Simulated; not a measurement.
# Si40H18 slab: levels of theory

Aim: for Si40H18 slab, compare levels of theory.

Method: DFT PBE, scalar-relativistic, plane waves, PAW, and further levels as typed in the inputs.

### 1 The system as given

The structure is monoclinic, space group Pm (No. 6). Conventional cell: a = 7.681 Å, b = 15.361 Å, c = 21.451 Å, α = 90.00°, β = 90.00°, γ = 90.00°. Si (site symmetry m) has 1 H at 1.50 Å as nearest neighbours. Si (site symmetry 1) is surrounded by 3 Si at 2.33 Å. Si (site symmetry m) is surrounded by 3 Si at 2.35 to 2.39 Å. Si (site symmetry 1) has 3 Si at 2.33 to 2.39 Å as nearest neighbours. Si (site symmetry m) is surrounded by 3 Si at 2.34 to 2.35 Å. Si (site symmetry 1) is surrounded by 4 Si at 2.33 to 2.38 Å. Si (site symmetry 1) is surrounded by 4 Si at 2.33 to 2.40 Å. Only part of the 36 independent sites is listed.

As a file:

```xyz
58
Lattice="7.6806 0.0000 0.0000 0.0000 15.3612 0.0000 0.0000 0.0000 21.4510" Properties=species:S:1:pos:R:3 pbc="T T T"
Si    0.7836    0.0000   13.7512
Si    1.0481    3.8739   13.2404
Si    0.6213    7.6806   14.0423
Si    1.0481   11.4872   13.2404
Si    3.1940    0.0000   13.7119
Si    3.2523    3.8313   13.9927
Si    2.8353    7.6806   13.2533
Si    3.2523   11.5299   13.9927
Si    0.0916    1.8785   12.4975
Si    0.0971    5.8879   12.5535
Si    0.0971    9.4733   12.5535
Si    0.0916   13.4827   12.4975
Si    3.7373    1.9857   12.5486
Si    3.7502    5.6528   12.5396
Si    3.7502    9.7084   12.5396
Si    3.7373   13.3755   12.5486
Si    1.9560    1.9104   11.0253
Si    1.9196    5.7613   11.0304
Si    1.9196    9.5999   11.0304
Si    1.9560   13.4508   11.0253
Si    5.7406    1.9253   11.2494
Si    5.7658    5.7625   11.2600
Si    5.7658    9.5987   11.2600
Si    5.7406   13.4358   11.2494
Si    1.9199    0.0000    9.6965
Si    1.9234    3.8337    9.7111
Si    1.9128    7.6806    9.7022
Si    1.9234   11.5275    9.7111
Si    5.7542    0.0000    9.8339
Si    5.7693    3.8440    9.8328
Si    5.7524    7.6806    9.8370
Si    5.7693   11.5172    9.8328
Si    0.0000    0.0000    8.4200
Si    0.0000    3.8403    8.4200
Si    0.0000    7.6806    8.4200
Si    0.0000   11.5209    8.4200
Si    3.8403    0.0000    8.4200
Si    3.8403    3.8403    8.4200
Si    3.8403    7.6806    8.4200
Si    3.8403   11.5209    8.4200
H     0.0000   -1.1600    7.5000
H     0.0000    1.1600    7.5000
H     0.0000    2.6803    7.5000
H     0.0000    5.0003    7.5000
H     0.0000    6.5206    7.5000
H     0.0000    8.8406    7.5000
H     0.0000   10.3609    7.5000
H     0.0000   12.6809    7.5000
H     3.8403   -1.1600    7.5000
H     3.8403    1.1600    7.5000
H     3.8403    2.6803    7.5000
H     3.8403    5.0003    7.5000
H     3.8403    6.5206    7.5000
H     3.8403    8.8406    7.5000
H     3.8403   10.3609    7.5000
H     3.8403   12.6809    7.5000
H     0.2116    0.0000   15.1393
H     3.6918    0.0000   15.1304
```

### 2 Single point: Si40H18 slab, no spin

A dipole layer in the vacuum cancels the field that periodic copies would set up if the slab's two faces differ.

input.yaml

```yaml
crystal:
  lattice:
    - [7.680594, 0.0, 0.0]
    - [0.0, 15.361188, 0.0]
    - [0.0, 0.0, 21.451]
  atoms:
    - { symbol: Si, position: [0.102018, 0.0, 0.641052] }
    - { symbol: Si, position: [0.136462, 0.25219, 0.617241] }
    - { symbol: Si, position: [0.080887, 0.5, 0.65462] }
    - { symbol: Si, position: [0.136462, 0.74781, 0.617241] }
    - { symbol: Si, position: [0.415859, 0.0, 0.63922] }
    - { symbol: Si, position: [0.423444, 0.249416, 0.652312] }
    - { symbol: Si, position: [0.369155, 0.5, 0.61784] }
    - { symbol: Si, position: [0.423444, 0.750584, 0.652312] }
    - { symbol: Si, position: [0.011928, 0.122288, 0.582605] }
    - { symbol: Si, position: [0.012645, 0.383295, 0.585217] }
    - { symbol: Si, position: [0.012645, 0.616705, 0.585217] }
    - { symbol: Si, position: [0.011928, 0.877712, 0.582605] }
    - { symbol: Si, position: [0.486584, 0.129267, 0.584987] }
    - { symbol: Si, position: [0.488276, 0.367994, 0.584568] }
    - { symbol: Si, position: [0.488276, 0.632006, 0.584568] }
    - { symbol: Si, position: [0.486584, 0.870733, 0.584987] }
    - { symbol: Si, position: [0.254662, 0.124367, 0.513975] }
    - { symbol: Si, position: [0.249931, 0.375056, 0.514212] }
    - { symbol: Si, position: [0.249931, 0.624944, 0.514212] }
    - { symbol: Si, position: [0.254662, 0.875633, 0.513975] }
    - { symbol: Si, position: [0.747421, 0.125338, 0.524424] }
    - { symbol: Si, position: [0.750695, 0.375134, 0.524919] }
    - { symbol: Si, position: [0.750695, 0.624866, 0.524919] }
    - { symbol: Si, position: [0.747421, 0.874662, 0.524424] }
    - { symbol: Si, position: [0.249973, 0.0, 0.452029] }
    - { symbol: Si, position: [0.250428, 0.249568, 0.45271] }
    - { symbol: Si, position: [0.249047, 0.5, 0.452295] }
    - { symbol: Si, position: [0.250428, 0.750432, 0.45271] }
    - { symbol: Si, position: [0.749182, 0.0, 0.458435] }
    - { symbol: Si, position: [0.751159, 0.250241, 0.458385] }
    - { symbol: Si, position: [0.748956, 0.5, 0.458581] }
    - { symbol: Si, position: [0.751159, 0.749759, 0.458385] }
    - { symbol: Si, position: [0.0, 0.0, 0.392522] }
    - { symbol: Si, position: [0.0, 0.25, 0.392522] }
    - { symbol: Si, position: [0.0, 0.5, 0.392522] }
    - { symbol: Si, position: [0.0, 0.75, 0.392522] }
    - { symbol: Si, position: [0.5, 0.0, 0.392522] }
    - { symbol: Si, position: [0.5, 0.25, 0.392522] }
    - { symbol: Si, position: [0.5, 0.5, 0.392522] }
    - { symbol: Si, position: [0.5, 0.75, 0.392522] }
    - { symbol: H, position: [0.0, -0.075515, 0.349634] }
    - { symbol: H, position: [0.0, 0.075515, 0.349634] }
    - { symbol: H, position: [0.0, 0.174485, 0.349634] }
    - { symbol: H, position: [0.0, 0.325515, 0.349634] }
    - { symbol: H, position: [0.0, 0.424485, 0.349634] }
    - { symbol: H, position: [0.0, 0.575515, 0.349634] }
    - { symbol: H, position: [0.0, 0.674485, 0.349634] }
    - { symbol: H, position: [0.0, 0.825515, 0.349634] }
    - { symbol: H, position: [0.5, -0.075515, 0.349634] }
    - { symbol: H, position: [0.5, 0.075515, 0.349634] }
    - { symbol: H, position: [0.5, 0.174485, 0.349634] }
    - { symbol: H, position: [0.5, 0.325515, 0.349634] }
    - { symbol: H, position: [0.5, 0.424485, 0.349634] }
    - { symbol: H, position: [0.5, 0.575515, 0.349634] }
    - { symbol: H, position: [0.5, 0.674485, 0.349634] }
    - { symbol: H, position: [0.5, 0.825515, 0.349634] }
    - { symbol: H, position: [0.027554, 0.0, 0.705762] }
    - { symbol: H, position: [0.480663, 0.0, 0.705348] }
scf:
  occupations: { method: gaussian, width: 0.05 }
output:
  forces: true
hamiltonian:
  xc: pbe
kpoints:
  mp_grid: { grid: [4, 2, 1] }
efield:
  axis: 3
  dipole_correction: true
```

Launch:

```bash
> dft run input.yaml --threads 8 --pin off --max-ram 15360MiB --backend cpu --events-out ev --progress --plain --runs-dir out
```

What it wrote, shortened:

```text
Warning: RAYON_NUM_THREADS=8 ignored (pool sized by the plan → 8); use --threads N
[...]
Pseudopotentials: kind: paw
Pseudopotential: Si, paw, valence charge 4, recommended cutoff 420 eV (normal), Si.paw
Pseudopotential: H, paw, valence charge 1, recommended cutoff 420 eV (normal), H.paw
Functional definition: PBE
[...]
Crystal: 58 atoms, lattice volume = 2530.854 Å³
Basis set: ecut = 420 eV, 49425 PW (Γ), exchange–correlation on 108×216×288 points (8 copies of the dense FFT grid, shifted against one another)
Bands: 147, of which v1, the nominal top of the filled ones, is band 89 counted from 1 (88 counted from 0)
Symmetry: 2 space group operations
Space group: Pm (ITA 6), of the structure as read, at distance tolerance 1.4e-4 Å
k-points: 6 of 8 (time reversal used)
[...]
SCF iter   1: F=—  HF=-25706.791205 eV  |F-HF|=—  |Δ(HF+E_count)|=         —  Δρ=2.28e-3  dr2=5.39e-1  ethr=1.77e-3  p=-0.321 e·Å  D=-2.29e-2 V/Å  ΔV_dip=0.49 eV  dr2_dipole=9.11e-2  V_vac-E_F(+/−)=4.86/4.36 eV  ⟨swp⟩=7.3  Hψ=4797  notcnv=0  defer=202
[...]
SCF iter  10: F=-25706.731467 eV  HF=-25706.731467 eV  |F-HF|=1.53e-8  |Δ(HF+E_count)|=   3.47e-7  Δρ=7.77e-7  dr2=2.06e-8  ethr=5.62e-11  p=-0.144 e·Å  D=-1.03e-2 V/Å  ΔV_dip=0.22 eV  dr2_dipole=3.56e-10  V_vac-E_F(+/−)=4.88/4.66 eV  ⟨swp⟩=23.8  Hψ=7475  notcnv=0
[...]
SCF converged after 10 iterations
Free energy (F): -25706.731467 eV
[...]
E sigma→0 (E₀):  -25706.731467 eV
Fermi energy:    -1.170959 eV
Dipole field:    D = -0.010315 V/Å  (p = -0.144271 e·Å, saw-weighted, corrected)
Work function:   Φ+ = 4.8843 eV   Φ− = 4.6629 eV
Levels:          The Fermi level and band energies are counted from a zero that moves with the ramp; work functions are not
[...]
--- Forces (eV/Å), atoms counted from 1 ---
  atom   1  Si     0.03277909     0.00000000     0.04895114
  atom   2  Si    -0.01010315     0.00334330     0.05017826
  atom   3  Si    -0.05520202     0.00000000     0.09262342
  atom   4  Si    -0.01010315    -0.00334330     0.05017826
  atom   5  Si    -0.01014627     0.00000000     0.08937499
  atom   6  Si     0.05656759    -0.00730730     0.10857640
  atom   7  Si     0.05841574     0.00000000     0.03479176
  atom   8  Si     0.05656759     0.00730730     0.10857640
[...]
--- Band table (eV; the first three rows and the last of 6) ---
[...]
```

Wall time 14 s (8 threads of AMD EPYC 9R45 (Zen 5), shared host); peak memory 6.9 GiB.

### 3 Single point: LDA

Changes to input.yaml since step 2:

```diff
@@ -69,3 +69,3 @@
 hamiltonian:
-  xc: pbe
+  xc: lda
 kpoints:
```

Launch:

```bash
> dft run input.yaml --threads 8 --pin off --max-ram 15360MiB --backend cpu --events-out ev --progress --plain --runs-dir out
```

What it wrote, shortened:

```text
[...]
SCF converged after 10 iterations
Free energy (F): -24613.384364 eV
[...]
E sigma→0 (E₀):  -24613.384364 eV
Fermi energy:    -1.339483 eV
Dipole field:    D = -0.010079 V/Å  (p = -0.140974 e·Å, saw-weighted, corrected)
Work function:   Φ+ = 5.0344 eV   Φ− = 4.8181 eV
Levels:          The Fermi level and band energies are counted from a zero that moves with the ramp; work functions are not
[...]
--- Forces (eV/Å), atoms counted from 1 ---
  atom   1  Si     0.13195033     0.00000000    -0.21401156
  atom   2  Si     0.06078614     0.00093453    -0.09029366
  atom   3  Si     0.05633466     0.00000000    -0.23570936
  atom   4  Si     0.06078614    -0.00093453    -0.09029366
  atom   5  Si    -0.11520004     0.00000000    -0.16619307
  atom   6  Si    -0.06228811    -0.01658904    -0.21378390
  atom   7  Si    -0.01389403     0.00000000    -0.10204124
  atom   8  Si    -0.06228811     0.01658904    -0.21378390
[...]
--- Band table (eV; the first three rows and the last of 6) ---
[...]
```

Wall time 15 s (8 threads of AMD EPYC 9R45 (Zen 5), shared host); peak memory 6.7 GiB.

### 4 Single point: RPBE

Changes to input.yaml since step 3:

```diff
@@ -69,3 +69,3 @@
 hamiltonian:
-  xc: lda
+  xc: rpbe
 kpoints:
```

Launch:

```bash
> dft run input.yaml --threads 8 --pin off --max-ram 15360MiB --backend cpu --events-out ev --progress --plain --runs-dir out
```

What it wrote, shortened:

```text
Warning: RAYON_NUM_THREADS=8 ignored (pool sized by the plan → 8); use --threads N
[...]
[... 3 set-up lines as earlier in the session ...]
Functional definition: RPBE
[...]
Crystal: 58 atoms, lattice volume = 2530.854 Å³
Basis set: ecut = 420 eV, 49425 PW (Γ), exchange–correlation on 108×216×288 points (8 copies of the dense FFT grid, shifted against one another)
Bands: 147, of which v1, the nominal top of the filled ones, is band 89 counted from 1 (88 counted from 0)
[... 2 set-up lines as earlier in the session ...]
k-points: 6 of 8 (time reversal used)
[...]
SCF converged after 10 iterations
Free energy (F): -25833.340891 eV
[...]
E sigma→0 (E₀):  -25833.340891 eV
Fermi energy:    -1.095492 eV
Dipole field:    D = -0.011042 V/Å  (p = -0.154439 e·Å, saw-weighted, corrected)
Work function:   Φ+ = 4.8290 eV   Φ− = 4.5920 eV
Levels:          The Fermi level and band energies are counted from a zero that moves with the ramp; work functions are not
[...]
--- Forces (eV/Å), atoms counted from 1 ---
  atom   1  Si     0.00528084     0.00000000     0.12904492
  atom   2  Si    -0.03215923     0.00435367     0.10834363
  atom   3  Si    -0.10065671     0.00000000     0.23434441
  atom   4  Si    -0.03215923    -0.00435367     0.10834363
  atom   5  Si     0.02024881     0.00000000     0.16719374
  atom   6  Si     0.10468973    -0.00190597     0.24742356
  atom   7  Si     0.08045694     0.00000000     0.09100883
  atom   8  Si     0.10468973     0.00190597     0.24742356
[...]
--- Band table (eV; the first three rows and the last of 6) ---
[...]
```

Run time: 14 s. Hardware: 8 threads of AMD EPYC 9R45 (Zen 5), shared host; peak memory 6.9 GiB.

### 5 Single point: PBE+D3(BJ)

Changes to input.yaml since step 4:

```diff
@@ -69,3 +69,4 @@
 hamiltonian:
-  xc: rpbe
+  xc: pbe
+  dispersion: d3bj
 kpoints:
```

Launch:

```bash
> dft run input.yaml --threads 8 --pin off --max-ram 15360MiB --backend cpu --events-out ev --progress --plain --runs-dir out
```

What it wrote, shortened:

```text
Warning: RAYON_NUM_THREADS=8 ignored (pool sized by the plan → 8); use --threads N
[...]
[... 4 set-up lines as earlier in the session ...]
[...]
Crystal: 58 atoms, lattice volume = 2530.854 Å³
Basis set: ecut = 420 eV, 49425 PW (Γ), exchange–correlation on 108×216×288 points (8 copies of the dense FFT grid, shifted against one another)
Bands: 147, of which v1, the nominal top of the filled ones, is band 89 counted from 1 (88 counted from 0)
[... 2 set-up lines as earlier in the session ...]
k-points: 6 of 8 (time reversal used)
[...]
SCF iter   1: F=—  HF=-25716.770945 eV  |F-HF|=—  |Δ(HF+E_count)|=         —  Δρ=2.28e-3  dr2=5.39e-1  ethr=1.77e-3  p=-0.321 e·Å  D=-2.29e-2 V/Å  ΔV_dip=0.49 eV  dr2_dipole=9.11e-2  V_vac-E_F(+/−)=4.86/4.36 eV  ⟨swp⟩=7.3  Hψ=4797  notcnv=0  defer=202
[...]
WARN: dispersion: an atom stands within reach of a switch of its C6 between two reference coordination numbers of its element: through that C6 alone, e_disp changes by 0.025 eV or more while the distances to its neighbours run over a stretch of 0.05 Å that contains this geometry (sites [...]
SCF converged after 10 iterations
Free energy (F): -25716.711207 eV
[...]
E sigma→0 (E₀):  -25716.711207 eV
Fermi energy:    -1.170959 eV
Dipole field:    D = -0.010315 V/Å  (p = -0.144271 e·Å, saw-weighted, corrected)
Work function:   Φ+ = 4.8843 eV   Φ− = 4.6629 eV
Levels:          The Fermi level and band energies are counted from a zero that moves with the ramp; work functions are not
[...]
--- Forces (eV/Å), atoms counted from 1 ---
  atom   1  Si     0.03546257     0.00000000    -0.02439150
  atom   2  Si    -0.15625386    -0.01241659     0.19192519
  atom   3  Si    -0.10536234     0.00000000     0.02553804
  atom   4  Si    -0.15625386     0.01241659     0.19192519
  atom   5  Si    -0.00660131     0.00000000     0.01144352
  atom   6  Si     0.10017764    -0.01184283     0.03949995
  atom   7  Si     0.21248650     0.00000000     0.16215835
  atom   8  Si     0.10017764     0.01184283     0.03949995
[...]
--- Band table (eV; the first three rows and the last of 6) ---
[...]
```

It took 13 s on 8 threads of AMD EPYC 9R45 (Zen 5), shared host; peak memory 6.9 GiB.

### 6 Single point: r2SCAN

Changes to input.yaml since step 5:

```diff
@@ -69,4 +69,3 @@
 hamiltonian:
-  xc: pbe
-  dispersion: d3bj
+  xc: r2scan
 kpoints:
```

Launch:

```bash
> dft run input.yaml --threads 8 --pin off --max-ram 15360MiB --backend cpu --events-out ev --progress --plain --runs-dir out
```

What it wrote, shortened:

```text
[...]
SCF converged after 10 iterations
Free energy (F): -25836.870053 eV
[...]
E sigma→0 (E₀):  -25836.870053 eV
Fermi energy:    -1.228464 eV
Dipole field:    D = -0.012599 V/Å  (p = -0.176221 e·Å, saw-weighted, corrected)
Work function:   Φ+ = 4.9877 eV   Φ− = 4.7175 eV
Levels:          The Fermi level and band energies are counted from a zero that moves with the ramp; work functions are not
[...]
--- Forces (eV/Å), atoms counted from 1 ---
  atom   1  Si    -0.02828236     0.00000000     0.12882932
  atom   2  Si    -0.02156894     0.00534732     0.11157979
  atom   3  Si     0.03548345     0.00000000    -0.10731773
  atom   4  Si    -0.02156894    -0.00534732     0.11157979
  atom   5  Si     0.03096749     0.00000000     0.18174601
  atom   6  Si    -0.04429946     0.00128164    -0.08619602
  atom   7  Si     0.07627998     0.00000000     0.08599559
  atom   8  Si    -0.04429946    -0.00128164    -0.08619602
[...]
--- Band table (eV; the first three rows and the last of 6) ---
[...]
```

It took 31 s on 8 threads of AMD EPYC 9R45 (Zen 5), shared host; peak memory 11 GiB.

### 7 Single point: r2SCAN+rVV10

Changes to input.yaml since step 6:

```diff
@@ -70,2 +70,3 @@
   xc: r2scan
+  dispersion: rvv10
 kpoints:
```

Launch:

```bash
> dft run input.yaml --threads 8 --pin off --max-ram 15360MiB --backend cpu --events-out ev --progress --plain --runs-dir out
```

What it wrote, shortened:

```text
Warning: RAYON_NUM_THREADS=8 ignored (pool sized by the plan → 8); use --threads N
[...]
[... 1 set-up line as earlier in the session ...]
Pseudopotential: Si, paw, valence charge 4, recommended cutoff 500 eV (meta_gga), Si.paw
Pseudopotential: H, paw, valence charge 1, recommended cutoff 500 eV (meta_gga), H.paw
Functional definition: r2SCAN+rVV10
[...]
Crystal: 58 atoms, lattice volume = 2530.854 Å³
Basis set: ecut = 500 eV, 64127 PW (Γ), exchange–correlation on 256×512×720 points (64 copies of the dense FFT grid, shifted against one another)
Bands: 147, of which v1, the nominal top of the filled ones, is band 89 counted from 1 (88 counted from 0)
[... 2 set-up lines as earlier in the session ...]
k-points: 6 of 8 (time reversal used)
[...]
rVV10 density: all electrons in the spheres
[...]
SCF converged after 10 iterations
Free energy (F): -25815.891438 eV
[...]
E sigma→0 (E₀):  -25815.891438 eV
Fermi energy:    -1.239289 eV
Dipole field:    D = -0.012985 V/Å  (p = -0.181614 e·Å, saw-weighted, corrected)
Work function:   Φ+ = 5.0082 eV   Φ− = 4.7297 eV
Levels:          The Fermi level and band energies are counted from a zero that moves with the ramp; work functions are not
[...]
--- Forces (eV/Å), atoms counted from 1 ---
  atom   1  Si    -0.02560495     0.00000000     0.10717330
  atom   2  Si    -0.02573527     0.00358253     0.10296322
  atom   3  Si     0.02980927     0.00000000    -0.11324985
  atom   4  Si    -0.02573527    -0.00358253     0.10296322
  atom   5  Si     0.03282649     0.00000000     0.15524273
  atom   6  Si    -0.03624351    -0.00087123    -0.09193890
  atom   7  Si     0.07962713     0.00000000     0.07695971
  atom   8  Si    -0.03624351     0.00087123    -0.09193890
[...]
--- Band table (eV; the first three rows and the last of 6) ---
[...]
```

It took 58 s on 8 threads of AMD EPYC 9R45 (Zen 5), shared host; peak memory 10 GiB.

### 8 Results

| step | level | energy (eV) | gap on the mesh (eV) | time |
| --- | --- | --- | --- | --- |
| 2 | PBE | -25706.731 | 0.50 | 14 s |
| 3 | LDA | -24613.384 | 0.44 | 15 s |
| 4 | RPBE | -25833.341 | 0.53 | 14 s |
| 5 | PBE+D3(BJ) | -25716.711 | 0.50 | 13 s |
| 6 | r2SCAN | -25836.870 | 0.64 | 31 s |
| 7 | r2SCAN+rVV10 | -25815.891 | 0.63 | 58 s |

Totals of different systems or levels have different zeros; only balanced differences at one level mean anything.

In words: The gap on the mesh runs from 0.44 eV with LDA to 0.64 eV with r2SCAN. Near these geometries the D3 coefficients change with coordination, as the log warns; steps in energy, slope or pressure can stem from that.

These are semilocal Kohn-Sham gaps, which aren't the measured quantity. Such gaps usually fall short of the measured ones.
